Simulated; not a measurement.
Hf2CS2 (MXene monolayer): the band gap by level of theory

All numbers come from a plane-wave code. Values at 0 K without nuclear motion; no magnetic order is allowed, and the phase may be a hypothetical one.

Structure: Hf2CS2 (MXene monolayer), at its r2SCAN minimum. The sheet's in-plane cell has a = 3.447 Å, b = 3.447 Å (γ = 120.0°), and its outermost atoms lie 5.69 Å apart along the normal. C has 6 Hf at 2.39 Å; Hf has 3 C at 2.39 Å and 3 S at 2.51 Å; S has 3 Hf at 2.51 Å.

```cif
data_structure
_symmetry_space_group_name_H-M 'P 1'
_symmetry_Int_Tables_number 1
_cell_length_a 3.4470
_cell_length_b 3.4470
_cell_length_c 35.3096
_cell_angle_alpha 90.000
_cell_angle_beta 90.000
_cell_angle_gamma 120.000
_cell_volume 363.34
loop_
_atom_site_label
_atom_site_type_symbol
_atom_site_fract_x
_atom_site_fract_y
_atom_site_fract_z
_atom_site_occupancy
C1 C 0.00000 0.00000 0.28321 1
Hf1 Hf 0.33333 0.66667 0.32069 1
Hf2 Hf 0.66667 0.33333 0.24573 1
S1 S 0.66667 0.33333 0.36379 1
S2 S 0.33333 0.66667 0.20263 1
```
Periodic in the plane only; c spans the vacuum.

Relaxed lattice by functional, symmetry kept:
```tsv
functional	k mesh	a (Å)	thickness (Å)
PBE	12×12×1	3.439	5.75
r2SCAN	12×12×1	3.447	5.69
PBEsol	12×12×1	3.393	5.73
LDA	12×12×1	3.363	5.69
```

Band edges at fixed r2SCAN geometry:
```json
{"level": "LDA", "k mesh": "12×12×1", "gap (eV)": "none (overlap 0.61)", "kind": "–", "edges": "–", "least direct gap (eV)": "–", "rough cost": "24 core-seconds"}
{"level": "PBE", "k mesh": "12×12×1", "gap (eV)": "none (overlap 0.53)", "kind": "–", "edges": "–", "least direct gap (eV)": "–", "rough cost": "30 core-seconds"}
{"level": "PBE+SOC", "k mesh": "12×12×1", "gap (eV)": "none (overlap 0.58)", "kind": "–", "edges": "–", "least direct gap (eV)": "–", "rough cost": "2.9 core-minutes"}
{"level": "r2SCAN", "k mesh": "12×12×1", "gap (eV)": "none (overlap 0.34)", "kind": "–", "edges": "–", "least direct gap (eV)": "–", "rough cost": "60 core-seconds"}
```
All runs use a smearing of 0.02 eV.
Wave cutoffs: 420 eV, 500 eV (r2SCAN).
Costs come from shared machines and give only the order; PBE's includes the band path. The runs had 4 threads of Intel(R) Xeon(R) CPU @ 2.80GHz (Skylake/Cascade Lake) (shared host).

With r2SCAN the bands overlap by 0.34 eV (counted from 1, band 34 peaks at Γ and band 35 bottoms out at M): no gap. PBE+SOC gives no gap: the lowest nominally empty band dips 0.58 eV below the top of the last filled one (its bottom at M, the top at Γ), so the cell is a metal or semimetal at this level.

No level opens a gap, but no hybrid is among them, and semilocal functionals can close a real gap.

Only the levels marked +SOC include spin-orbit coupling.

For some runs the program warns that the potential is rough where the density is thin, which bears on empty states near the vacuum.
